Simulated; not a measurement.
# Mg3TiCu4: a bulk modulus from differences

It was reached by relaxing an invented guess, and it needn't be the stable form of this composition.

Level of theory: DFT PBE, scalar-relativistic, plane waves, PAW. Plane waves to 420 eV, a 6×6×10 mesh through Γ for the 8-atom cell and 0.10 eV Gaussian smearing; no spin polarisation.

```xyz
8
Lattice="6.3389 0.0000 0.0000 0.0000 6.3389 0.0000 0.0000 0.0000 3.0862" Properties=species:S:1:pos:R:3 pbc="T T T"
Mg    0.0000    0.0000    1.5431
Mg    3.1695    0.0000    1.5431
Mg    0.0000    3.1695    1.5431
Ti    3.1695    3.1695    1.5431
Cu    4.6647    4.6647    0.0000
Cu    1.6742    1.6742    0.0000
Cu    1.6742    4.6647    0.0000
Cu    4.6647    1.6742    0.0000
```

The cell was set to several volumes, with shape and atoms relaxed at each where symmetry leaves them free. Pressure is positive in compression, and energies count from the lowest row. No row has a gap on its mesh.

```
row  V (Å³/atom)  P (GPa)  ΔE (meV/atom)
  1       13.641    13.00           66.6
  2       14.106     8.88           35.1
  3       14.571        ?              ?
  4       15.036     2.49            3.5
  5       15.501     0.02            0.0
  6       15.966    -2.05            3.1
  7       16.431    -3.76           11.6
  8       17.051    -5.58           29.8
```

Task: Find B = −V·ΔP/ΔV from rows 4 and 6 and from rows 1 and 2, and from the two its slope B′ and its value B0 at zero pressure.

Result: Rows 4 and 6 give −(15.036 + 15.966)/2 × (-2.05 − (2.49))/(15.966 − 15.036) = 75.7 GPa at a mean pressure of 0.22 GPa. Rows 1 and 2 give −(13.641 + 14.106)/2 × (8.88 − (13.00))/(14.106 − 13.641) = 122.9 GPa at a mean pressure of 10.94 GPa. So B′ = (122.9 − 75.7)/(10.94 − (0.22)) = 4.40 and B0 = 75.7 − 4.40 × (0.22) = 74.7 GPa. A third-order Birch–Murnaghan fit to all the energies gives B0 = 74.3 GPa and B′ = 4.9.

Task: Estimate the pressure and energy of row 3.

Result: From row 5, V0 = 15.501 × (1 + (0.02)/74.7) = 15.505 Å³/atom. Murnaghan's form P = (B0/B′)·[(V0/V)^B′ − 1] gives (74.7/4.40) × [(15.505/14.571)^4.40 − 1] = 5.34 GPa; the computed pressure is 5.40 GPa, so the estimate is off by -0.06 GPa. The work of compression from row 4, with the mean of the two pressures, gives ΔE = 3.5 + (5.34 + 2.49)/2 × (15.036 − 14.571)/160.2 × 1000 = 14.9 meV/atom (1 eV/Å³ = 160.2 GPa); the computed value is 14.7 meV/atom.

All volumes keep the k mesh of the relaxed cell. A later test with randomly moved atoms came back to the same energy, though modes that don't fit the test's cell weren't probed.

Wall time of the runs with 8 atoms in the input, where recorded: PBE fixed-volume relaxation (7 runs), 2.3 to 3.3 min each; PBE cell relaxation (2 runs), 3.7 to 6.6 min each. They ran on one thread of Arm Neoverse V1. Launch command: `dft run input.yaml --threads 1 --pin off --max-ram 2560MiB --backend cpu --events-out ev --progress --plain --runs-dir out`. Each time covers all that its run computed. The hosts were shared, and the program was a development build.
